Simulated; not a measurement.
**CrN: the effect of functional**

CrN:

```xyz
2
Lattice="2.5087 0.0000 0.0000 0.0000 2.5087 0.0000 0.0000 0.0000 2.5087" Properties=species:S:1:pos:R:3 pbc="T T T"
Cr    1.2543    1.2543    1.2543
N     0.0000    0.0000    0.0000
```

The cell was built by a generator and needn't be a form met in nature.

Alike in all runs:

- Program: an electronic-structure code
- Task: projected density of states
- Potentials or basis: built-in PAW
- k mesh: 6 × 6 × 6
- Occupations: fermi-dirac, width 0.05 eV
- Spin: collinear spin, ferromagnetic start
- Starting moments: [3.0, 0.0] μB

```tsv
functional	cutoff	pressure (GPa)	moment (μB)
LDA	420 eV (not typed: the program's choice for these potentials)	?	?
PBEsol	420 eV (not typed: the program's choice for these potentials)	-10.3	1.05
r2SCAN	500 eV (not typed: the program's choice for these potentials)	-2.9	1.10
```

Problem. What does the run with functional LDA give?

Solution. Pressure -19.9 GPa; moment 1.02 μB.

Caveats: all runs use coarse meshes; a cell with one magnetic atom can't hold antiferromagnetic order, which such compounds often take; the PAW data sets come from PBE, with cores solved anew for the run's functional, which leaves a small shift of forces and pressure; the density of states is complete only up to the lowest level of the last band computed; the magnetic or orbital state may not be the lowest (some runs).

Run times: 3 timed runs behind this (inputs of 2 atoms) needed 1.3 to 3 s of wall time each, on 2 threads of Arm Neoverse V2. Launch command: `dft run input.yaml --threads 2 --pin off --max-ram 5632MiB --backend cpu --events-out ev --progress --plain --runs-dir out`. The hosts were shared with other jobs. The program was a development build.
